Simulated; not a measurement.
**Si started on an I site in cubic perovskite CsSnI3, 40 atoms, charge −3**

All numbers come from an electronic-structure code (PAW, plane waves, no spin–orbit coupling) at the single k point (¼, ¼, ¼) without its symmetry partners. The atoms were relaxed with PBEsol in a fixed cell; other functionals are single points on those atoms unless said otherwise. The valence top and gap of the host come from its small cell on a dense mesh, with the band extrema sought between the mesh points, lined up by the mean potential, PBEsol gap 0.15 eV, HSE06 gap 0.52 eV, r²SCAN gap 0.31 eV. The charge correction uses an assumed dielectric constant of 30.

Cell: a = 12.314 Å, b = 12.314 Å, c = 12.314 Å, α = 90.00°, β = 90.00°, γ = 90.00°.

Nearest atoms after relaxation, from the placed atom (for vacancies from the middle of the vacant sites): Sn at 2.49 Å, Sn at 2.49 Å.

Chemical potentials μ are those of reference phases of the elements at zero temperature by the same functional (the usual solids, diamond for C, grey Sn, and the molecules H2, N2, O2, F2, Cl2, Br2 and S8).

```tsv
functional	E(defect) − E(host) − Σ nμ + q·E_VBM (eV)	monopole (eV)	alignment (eV)	formation energy at E_F = VBM (eV)	moment (μB)	wall time, shared host
PBEsol	3.66	0.50	-0.53	3.63	0 (no spin)	14 s on NVIDIA GB200 (relaxation)
```

Task: Estimate the formation energy and moment that HSE06 gives on these atoms.

Result: 4.47 eV at E_F = VBM (4.47 eV before the monopole term 0.50 eV and the alignment -0.50 eV), moment 0 (no spin). r²SCAN gives 3.79 eV.

Task: How does the monopole term follow by hand for this cubic cell?

Result: q²·α·e²/(4πε₀)/(2εL) with the Madelung constant α = 2.837 and e²/4πε₀ = 14.40 eV·Å: 9 × 2.837 × 14.40 / (2 × 30 × 12.314) = 0.50 eV.

r²SCAN one-electron levels near the gap (the ten most localised at most), from the host's valence top, not corrected for the charge's images:

| level (eV) | spin | filling | atoms sharing it | element of the atom with most weight |
| --- | --- | --- | --- | --- |
| 0.58 | both | 0.00 | 13.3 | spread |

All elements are taken at their own reference at once; growth conditions shift these energies, within the limits that competing phases set.

The ideal cubic host may itself distort, and that gain is in these energies.

One k point and a cell of this size can leave errors of several tenths of an eV in such numbers.
